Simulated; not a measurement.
A crystal relaxed with r2SCAN in a plane-wave code has space group P3m1 (No. 156) and a = 3.227 Å, c = 8.024 Å.

```json
{"atom": "Al", "site": "1a", "x": "0.0000", "y": "0.0000", "z": "0.9899"}
{"atom": "Al", "site": "1c", "x": "0.6667", "y": "0.3333", "z": "0.6798"}
{"atom": "Xx", "site": "1b", "x": "0.3333", "y": "0.6667", "z": "0.3365"}
{"atom": "N", "site": "1c", "x": "0.6667", "y": "0.3333", "z": "0.9149"}
{"atom": "N", "site": "1b", "x": "0.3333", "y": "0.6667", "z": "0.6078"}
{"atom": "N", "site": "1a", "x": "0.0000", "y": "0.0000", "z": "0.2210"}
```

The r2SCAN gap is direct at Γ: 1.59 eV. With HSE06 the gap is 2.32 eV and direct, at Γ. The PBE gap is direct at Γ: 1.20 eV. Meshes: r2SCAN 12×12×4, HSE06 6×6×2, PBE 12×12×4. r2SCAN's ε∞ is 5.1 along x and y, 5.3 along z.

**Question.** Which element is Xx?
A. In
B. Ga
C. Tl
D. B

**Answer.** A. Xx is In: an ordered 6-atom cell of Al2InN3 on the zincblende lattice (P3m1). Around Al lie 4 N at 1.85–1.96 Å; around Al lie 4 N at 1.89–1.95 Å; around In lie 4 N at 2.08–2.18 Å; around N lie 4 Al at 1.89–1.96 Å; around N lie 3 Al at 1.95 Å and 1 In at 2.18 Å; around N lie 1 Al at 1.85 Å and 3 In at 2.08 Å.

These are computed values for a spin-unpolarised cell that may be hypothetical; none is a measurement.

Spin-orbit coupling is left out.

The meshes of the hybrids are coarse, so their gaps aren't converged to the digits shown.

Timing: 7 timed runs behind this (inputs of 6 atoms) needed 5.3 s to 2.7 min of wall time each (median 40 s), on 4 threads of Arm Neoverse V1. Among them: PBE band structure, 5.3 s; r2SCAN single point, 9.6 s; r2SCAN relaxation, 32 s; PBE relaxation, 40 s; HSE06 single point, 48 s. Each time covers all that its run computed. The hosts were shared with other jobs. The program was a development build.
